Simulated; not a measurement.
A free-standing sheet of 5 atoms a cell, a = 3.140 Å, b = 3.140 Å, 6.17 Å between its outer atoms.

These are results of DFT PBE+D3(BJ), scalar-relativistic, plane waves, PAW, not measurements. Cutoff 420 eV; k points 15×15×1 on the computed 5-atom cell (Γ-centred); Gaussian smearing, width 0.10 eV; no spin polarisation. No periodic images along c.

Path Γ–M–K–Γ, 16 steps a segment; levels in eV from the Fermi level, bands counted among those of the PAW valence electrons:

| k (1/Å) | point | band 21 | band 22 | band 23 | band 24 | band 25 | band 26 |
| --- | --- | --- | --- | --- | --- | --- | --- |
| 0.000 | Γ | -1.90 | -0.39 | -0.39 | 0.38 | 0.38 | 1.64 |
| 0.072 |  | -1.88 | -0.46 | -0.38 | 0.37 | 0.39 | 1.62 |
| 0.144 |  | -1.82 | -0.65 | -0.33 | 0.36 | 0.43 | 1.60 |
| 0.217 |  | -1.75 | -0.90 | -0.26 | 0.34 | 0.48 | 1.57 |
| 0.289 |  | -1.70 | -1.14 | -0.15 | 0.32 | 0.55 | 1.57 |
| 0.361 |  | -1.78 | -1.22 | 0.00 | 0.29 | 0.63 | 1.60 |
| 0.433 |  | -2.00 | -1.13 | 0.18 | 0.27 | 0.72 | 1.67 |
| 0.505 |  | -2.24 | -0.97 | 0.28 | 0.40 | 0.83 | 1.75 |
| 0.578 |  | -2.46 | -0.78 | 0.31 | 0.64 | 0.97 | 1.84 |
| 0.650 |  | -2.64 | -0.58 | 0.40 | 0.89 | 1.15 | 1.91 |
| 0.722 |  | -2.78 | -0.38 | 0.55 | 1.13 | 1.37 | 1.97 |
| 0.794 |  | -2.87 | -0.17 | 0.76 | 1.35 | 1.61 | 2.02 |
| 0.866 |  | -2.93 | 0.04 | 1.01 | 1.56 | 1.85 | 2.05 |
| 0.939 |  | -2.97 | 0.25 | 1.27 | 1.73 | 2.04 | 2.08 |
| 1.011 |  | -2.99 | 0.43 | 1.53 | 1.85 | 2.10 | 2.18 |
| 1.083 |  | -3.00 | 0.56 | 1.73 | 1.92 | 2.12 | 2.28 |
| 1.155 | M | -3.01 | 0.60 | 1.81 | 1.94 | 2.15 | 2.32 |
| 1.197 |  | -2.97 | 0.58 | 1.80 | 1.89 | 2.21 | 2.33 |
| 1.238 |  | -2.88 | 0.53 | 1.79 | 1.81 | 2.29 | 2.35 |
| 1.280 |  | -2.76 | 0.45 | 1.74 | 1.76 | 2.36 | 2.39 |
| 1.322 |  | -2.64 | 0.35 | 1.69 | 1.73 | 2.40 | 2.43 |
| 1.364 |  | -2.51 | 0.23 | 1.66 | 1.68 | 2.42 | 2.46 |
| 1.405 |  | -2.38 | 0.10 | 1.63 | 1.63 | 2.44 | 2.45 |
| 1.447 |  | -2.24 | -0.03 | 1.58 | 1.61 | 2.42 | 2.45 |
| 1.489 |  | -2.09 | -0.15 | 1.52 | 1.60 | 2.37 | 2.47 |
| 1.530 |  | -1.94 | -0.27 | 1.48 | 1.58 | 2.30 | 2.49 |
| 1.572 |  | -1.78 | -0.38 | 1.43 | 1.56 | 2.22 | 2.52 |
| 1.614 |  | -1.62 | -0.47 | 1.40 | 1.54 | 2.13 | 2.56 |
| 1.655 |  | -1.46 | -0.56 | 1.37 | 1.52 | 2.03 | 2.61 |
| 1.697 |  | -1.30 | -0.65 | 1.36 | 1.51 | 1.92 | 2.67 |
| 1.739 |  | -1.16 | -0.73 | 1.38 | 1.52 | 1.80 | 2.73 |
| 1.780 |  | -1.02 | -0.82 | 1.41 | 1.54 | 1.68 | 2.79 |
| 1.822 | K | -0.91 | -0.91 | 1.43 | 1.59 | 1.59 | 2.85 |
| 1.905 |  | -1.13 | -0.76 | 1.24 | 1.71 | 1.74 | 2.78 |
| 1.989 |  | -1.39 | -0.69 | 0.96 | 1.91 | 1.97 | 2.72 |
| 2.072 |  | -1.67 | -0.68 | 0.67 | 2.02 | 2.23 | 2.69 |
| 2.156 |  | -1.93 | -0.69 | 0.40 | 2.01 | 2.41 | 2.66 |
| 2.239 |  | -2.16 | -0.71 | 0.15 | 1.93 | 2.45 | 2.53 |
| 2.322 |  | -2.33 | -0.76 | -0.03 | 1.83 | 2.25 | 2.28 |
| 2.406 |  | -2.41 | -0.86 | -0.11 | 1.67 | 1.87 | 2.00 |
| 2.489 |  | -2.38 | -1.00 | -0.10 | 1.40 | 1.44 | 1.85 |
| 2.572 |  | -2.24 | -1.16 | -0.03 | 1.02 | 1.09 | 1.80 |
| 2.656 |  | -2.02 | -1.31 | 0.07 | 0.65 | 0.82 | 1.77 |
| 2.739 |  | -1.73 | -1.45 | 0.11 | 0.41 | 0.62 | 1.75 |
| 2.822 |  | -1.58 | -1.40 | -0.04 | 0.40 | 0.48 | 1.71 |
| 2.906 |  | -1.70 | -1.05 | -0.20 | 0.39 | 0.43 | 1.61 |
| 2.989 |  | -1.80 | -0.73 | -0.31 | 0.36 | 0.43 | 1.60 |
| 3.073 |  | -1.87 | -0.48 | -0.37 | 0.37 | 0.39 | 1.62 |
| 3.156 | Γ | -1.90 | -0.39 | -0.39 | 0.38 | 0.38 | 1.64 |

```json
{
  "Band gap on the sampled k points": "none (metal)",
  "Work function": "3.84 eV"
}
```

(1) It is made of C and Cl and Nb. What are its formula and structure?

Results:

(1) Nb$_{2}$CCl$_{2}$.

```yaml
crystal:
  lattice:
    - [3.14033, 0.00000, 0.00000]
    - [-1.57017, 2.71961, 0.00000]
    - [0.00000, 0.00000, 35.88908]
  periodic: [true, true, false]
  atoms:
    - { symbol: Nb, position: [0.33333, 0.66667, 0.50928] }
    - { symbol: Nb, position: [0.66667, 0.33333, 0.43808] }
    - { symbol: C, position: [0.00000, 0.00000, 0.47368] }
    - { symbol: Cl, position: [0.00000, 0.00000, 0.55958] }
    - { symbol: Cl, position: [0.00000, 0.00000, 0.38779] }
```

Other structures weren't ruled out.

Time and hardware: the PBE+D3(BJ) single point behind this (5 atoms in its input) took 90 s of wall time on one thread (processor not recorded). The program was a development build.
